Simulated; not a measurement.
Two states of Gd3GaBr3

```
Gd Br Ga
1.0
     6.01502   -0.03373    0.01610
    -0.03373    5.89198    0.03132
     0.01610    0.03132    5.84888
Gd Br Ga
3 3 1
Direct
  0.51206 0.53618 0.04759
  0.98150 0.48439 0.47008
  0.51801 0.02204 0.51850
  0.50804 0.02532 0.99885
  0.99960 0.45395 0.01271
  0.99267 0.95982 0.48988
  0.48542 0.48693 0.50021
```

Level: PBE; 420 eV; 3×3×3 (shifted by 0.5, 0.5, 0.5 steps) mesh; fermi-dirac occupations (width 0.1 eV); the program, fixed geometry.

State A: Gd1 up, Gd2 down, Gd3 up (collinear spin). State B: Gd1 up, Gd2 up, Gd3 down (collinear spin).

Q: Which state is lower, and how do they differ?

A: State B is lower by 1.3 meV an atom at zero smearing. So small a gap isn't resolved on this mesh where a state is a metal.

```csv
state,free energy (meV/atom),largest moment in a small sphere (μB),net moment (μB/cell),gap on mesh (eV),pressure (GPa),largest force (eV/Å)
A,1.3,6.79,6.89,metal,2.0,1.82
B,0.0,6.81,6.87,metal,2.0,1.81
```

Origin: a cell with some sites substituted, so it need not be a known compound. Caveats: semilocal functionals often miss the gap of such magnets; the k mesh is coarse if the cell is a metal; atoms or cell far from equilibrium; f shells without a U or exact exchange are poorly placed.

Of two timed runs behind this (inputs of 7 atoms), the shorter needed 2.6 min of wall time and the longer 2.7 min, on one thread (processor not recorded). The program was a development build.
